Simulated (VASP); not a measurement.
Wanted: the native input for a VASP 6.6.1 run.

```
Task                   : band structure
Functional             : TB-mBJ
Potentials or basis    : VASP PAW PBE potentials, release 64 (Sn_d, S)
Cutoff                 : 520 eV
k mesh                 : 5 × 5 × 5
Occupations            : fermi-dirac, width 0.05 eV
Spin                   : spin-orbit coupling, no magnetisation
Further INCAR settings : ALGO = Normal; EDIFF = 1e-06
```

SnS:

```xyz
2
Lattice="3.6632 0.0000 0.0000 0.0000 3.6632 0.0000 0.0000 0.0000 3.6632" Properties=species:S:1:pos:R:3 pbc="T T T"
Sn    0.0000    0.0000    0.0000
S     1.8316    1.8316    1.8316
```

The cell was built by a generator and needn't be a form met in nature.

One way to write it, as run:

POSCAR

```
SnS
1.0
    3.6631762100      0.0000000000      0.0000000000
    0.0000000000      3.6631762100      0.0000000000
    0.0000000000      0.0000000000      3.6631762100
Sn S
1 1
Direct
    0.0000000000      0.0000000000      0.0000000000
    0.5000000000      0.5000000000      0.5000000000
```

INCAR.step1

```
SYSTEM = SnS
PREC = Accurate
ENCUT = 520
EDIFF = 1E-5
ISMEAR = -1
SIGMA = 0.05
LREAL = .False.
LASPH = .True.
NELM = 60
ALGO = Normal
ISIF = 2
LWAVE = .True.
LCHARG = .False.
MAGMOM = 0 0 0 0 0 0
LORBIT = 11
LSORBIT = .True.
GGA_COMPAT = .False.
GGA = PE
```

INCAR.step2

```
SYSTEM = SnS
PREC = Accurate
ENCUT = 520
EDIFF = 1E-6
ISMEAR = -1
SIGMA = 0.05
LREAL = .False.
LASPH = .True.
NELM = 60
ALGO = Normal
ISIF = 2
LWAVE = .False.
LCHARG = .False.
MAGMOM = 0 0 0 0 0 0
LORBIT = 11
LSORBIT = .True.
GGA_COMPAT = .False.
METAGGA = MBJ
ISTART = 1
```

KPOINTS

```
Automatic mesh
0
Gamma
  5 5 5
  0 0 0
```

KPOINTS_OPT

```
path GXMGRX,MR
20
line-mode
reciprocal
 0.0000000000  0.0000000000  0.0000000000  G
 0.0000000000  0.5000000000  0.0000000000  X

 0.0000000000  0.5000000000  0.0000000000  X
 0.5000000000  0.5000000000  0.0000000000  M

 0.5000000000  0.5000000000  0.0000000000  M
 0.0000000000  0.0000000000  0.0000000000  G

 0.0000000000  0.0000000000  0.0000000000  G
 0.5000000000  0.5000000000  0.5000000000  R

 0.5000000000  0.5000000000  0.5000000000  R
 0.0000000000  0.5000000000  0.0000000000  X

 0.5000000000  0.5000000000  0.0000000000  M
 0.5000000000  0.5000000000  0.5000000000  R
```

Potentials or basis: VASP PAW PBE potentials, release 64 (Sn_d, S).

Launch:

```sh
$ cat potpaw_PBE.64/Sn_d/POTCAR potpaw_PBE.64/S/POTCAR > POTCAR
$ cp INCAR.step1 INCAR
$ mpirun -np 1 vasp_ncl > vasp.out
$ cp INCAR.step2 INCAR
$ mpirun -np 1 vasp_ncl > vasp.out
```

Results of the run:

The valence electrons inside the program's atomic spheres are Sn 11.76; S 3.79.

It took 3.3 min on 1 thread of Intel(R) Xeon(R) 6975P-C (Granite Rapids), with other jobs on the host, peak memory 0.28 GiB.
